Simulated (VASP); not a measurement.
# C, energy and pressure at two fixed cells: which settings are enough?

C, R-3m (no. 166), 2 atoms in the cell. VdW-DF2; PAW potentials C (PBE set). VASP 6.6.1.

Wanted: energy difference within 1 meV/atom; pressure within 0.1 GPa; forces within 0.005 eV/Å; gap on the mesh within 0.01 eV.

Second cell: the displaced cell, volume scaled by 1.03.

The series start from ENCUT (eV): 520; k mesh: 8 x 8 x 8; PREC and ADDGRID: Accurate; LASPH: yes; EDIFF (eV): 1e-7; ALGO and mixing: Normal; LREAL: no; GGA_COMPAT: no. Each series keeps the choices made before it, and each single choice may use up half of a tolerance. Times cover all steps of a run.

## ENCUT (eV)

| ENCUT (eV) | Energy difference (meV/atom) | Pressure (GPa) | Forces, largest deviation (eV/Å) | Gap on the mesh (eV) |
|---|---|---|---|---|
| 300 | -7.9 | -10.75 | 0.0897 | 4.091 |
| 350 | -7.1 | 2.58 | 0.0275 | 4.148 |
| 400 | -8.3 | 10.16 | 0.0048 | 4.119 |
| 450 | -9.3 | 14.12 | 0.0031 | 4.147 |
| 520 | -9.3 | 15.05 | 0.0040 | 4.145 |
| 600 | -9.1 | 14.39 | 0.0047 | 4.145 |
| 700 | -8.7 | 14.13 | 0.0026 | 4.147 |
| 800 | -8.8 | 14.37 | 0.0002 | 4.147 |
| 900 | -8.8 | 14.64 | 0.0002 | 4.148 |
| 1000 | -8.8 | 14.72 | 0.0002 | 4.148 |
| 1200 (reference) | -8.8 | 14.66 | 0.0000 | 4.148 |

Chosen: 1200; the next looser run is off by more than half of the tolerance, so convergence isn't shown beyond this value.

## k mesh

| k mesh | Energy difference (meV/atom) | Pressure (GPa) | Forces, largest deviation (eV/Å) | Gap on the mesh (eV) | Time (s) |
|---|---|---|---|---|---|
| 4 x 4 x 4 | -9.7 | 15.62 | 0.0448 | 4.329 | 83 |
| 6 x 6 x 6 | -8.8 | 14.71 | 0.0044 | 4.133 | 84 |
| 8 x 8 x 8 | -8.8 | 14.66 | 0.0005 | 4.148 | 99 |
| 12 x 12 x 12 | -8.7 | 14.65 | 0.0000 | 4.134 | 111 |
| 14 x 14 x 14 (reference) | -8.7 | 14.65 | 0.0000 | 4.131 | 121 |

Chosen: 12 x 12 x 12, the loosest value from which every tighter one stays within half of the tolerance.

## PREC and ADDGRID

| PREC and ADDGRID | Energy difference (meV/atom) | Pressure (GPa) | Forces, largest deviation (eV/Å) | Gap on the mesh (eV) | Time (s) |
|---|---|---|---|---|---|
| Low | -8.7 | 14.65 | 0.0001 | 4.134 | 20 |
| Normal | -8.7 | 14.65 | 0.0000 | 4.134 | 57 |
| Accurate | -8.7 | 14.65 | 0.0000 | 4.134 | 111 |
| Accurate, ADDGRID (reference) | -8.7 | 14.65 | 0.0000 | 4.134 | 112 |

Chosen: Low.

## LASPH

| LASPH | Energy difference (meV/atom) | Pressure (GPa) | Forces, largest deviation (eV/Å) | Gap on the mesh (eV) | Time (s) |
|---|---|---|---|---|---|
| no | -8.7 | 14.65 | 0.0014 | 4.135 | 19 |
| yes (reference) | -8.7 | 14.65 | 0.0000 | 4.134 | 20 |

Chosen: no.

## EDIFF (eV)

| EDIFF (eV) | Energy difference (meV/atom) | Pressure (GPa) | Forces, largest deviation (eV/Å) | Gap on the mesh (eV) | Time (s) |
|---|---|---|---|---|---|
| 0.0001 | -8.7 | 14.70 | 0.0001 | 4.135 | 14 |
| 1e-5 | -8.7 | 14.65 | 0.0001 | 4.135 | 15 |
| 1e-6 | -8.7 | 14.65 | 0.0000 | 4.135 | 16 |
| 1e-7 | -8.7 | 14.65 | 0.0000 | 4.135 | 19 |
| 1e-8 (reference) | -8.7 | 14.65 | 0.0000 | 4.135 | 20 |

Chosen: 0.0001.

## ALGO and mixing

| ALGO and mixing | Energy difference (meV/atom) | Pressure (GPa) | Forces, largest deviation (eV/Å) | Gap on the mesh (eV) |
|---|---|---|---|---|
| Normal | -8.7 | 14.70 | 0.0000 | 4.135 |
| Fast | -8.7 | 14.72 | 0.0003 | 4.134 |
| All | -8.7 | 14.63 | 0.0005 | 4.135 |
| Damped, TIME 0.4 | -8.7 | 14.79 | 0.0020 | 4.134 |

Chosen: Normal.

All of these runs have EDIFF = 0.0001, as chosen above, so part of the differences may be unfinished self-consistency or another electronic state.

## LREAL

| LREAL | Energy difference (meV/atom) | Pressure (GPa) | Forces, largest deviation (eV/Å) | Gap on the mesh (eV) |
|---|---|---|---|---|
| no | -8.7 | 14.70 | 0.0000 | 4.135 |
| Auto | -8.7 | 11.76 | 0.0385 | 4.131 |

Chosen: no.

## GGA_COMPAT

| GGA_COMPAT | Energy difference (meV/atom) | Pressure (GPa) | Forces, largest deviation (eV/Å) | Gap on the mesh (eV) |
|---|---|---|---|---|
| no | -8.7 | 14.70 | 0.0000 | 4.135 |
| yes | -8.7 | 14.70 | 0.0000 | 4.135 |

Chosen: no.

## All choices together

| Input | Energy difference (meV/atom) | Pressure (GPa) | Forces, largest deviation (eV/Å) | Gap on the mesh (eV) |
|---|---|---|---|---|
| program defaults, coarse mesh (naive) | -9.3 | 10.26 | 0.0093 | 4.106 |
| chosen settings | -8.7 | 14.70 | 0.0016 | 4.135 |
| reference settings throughout | -8.7 | 14.65 | 0.0000 | 4.131 |

The chosen settings stay within the tolerance of the reference run, but the reference itself isn't shown to be converged in: ENCUT (eV).

Values of the reference run: Forces: 1.171, 1.171, 1.171, -1.171, -1.171, -1.171 eV/Å.

## The input

INCAR:
```
SYSTEM = C
PREC = Low
ENCUT = 1200
EDIFF = 1E-4
ISMEAR = 0
SIGMA = 0.02
LREAL = .FALSE.
LASPH = .FALSE.
GGA_COMPAT = .FALSE.
ALGO = Normal
NELM = 150
ISIF = 2
LWAVE = .FALSE.
LCHARG = .FALSE.
GGA = ML
LUSE_VDW = .TRUE.
AGGAC = 0.0
ZAB_VDW = -1.8867
NBANDS = 11
KPAR = 4
```

KPOINTS:
```
Automatic mesh
0
Gamma
  12 12 12
  0 0 0
```

POSCAR.step1:
```
C
1.0
    0.0000000000      1.8010282771      1.8010282771
    1.8010282771      0.0000000000      1.8010282771
    1.8010282771      1.8010282771      0.0000000000
C
2
Direct
    0.7500000000      0.7500000000      0.7500000000
    0.5080935300      0.5080935300      0.5080935300
```

POSCAR.step2:
```
C
1.0
    0.0000000000      1.7833700000      1.7833700000
    1.7833700000      0.0000000000      1.7833700000
    1.7833700000      1.7833700000      0.0000000000
C
2
Direct
    0.7500000000      0.7500000000      0.7500000000
    0.5080935300      0.5080935300      0.5080935300
```

Commands (each step's output is kept before the next begins):
```
cat potpaw_PBE.64/C/POTCAR > POTCAR
cp POSCAR.step1 POSCAR
mpirun -np 4 vasp_std > vasp.out
rm WAVECAR CHG
cp POSCAR.step2 POSCAR
mpirun -np 4 vasp_std > vasp.out
```

Limits: One atom is displaced by 0.05 Å on purpose; pressure, forces and gap belong to that cell (POSCAR.step2), and the energy difference is that of POSCAR.step1 less this one; the gap is that of the mesh's own k points, so odd and even meshes can disagree; with a threshold this loose another algorithm can end at slightly other values.

The chosen input took VASP 6.6.1 14 s on 4 cores (Intel Xeon Platinum 8259CL @ 2.50GHz (Skylake/Cascade Lake)), a shared host.

## An input that fails: LUSE_VDW

It runs to its end, but against the unchanged starting input it is off by 6.1 meV/atom in the energy difference, 5.82 GPa in the pressure, 0.0038 eV/Å in the forces, 0.163 eV in the gap on the mesh.

Changes against the starting input:
```
(all steps)
- LUSE_VDW = True
```
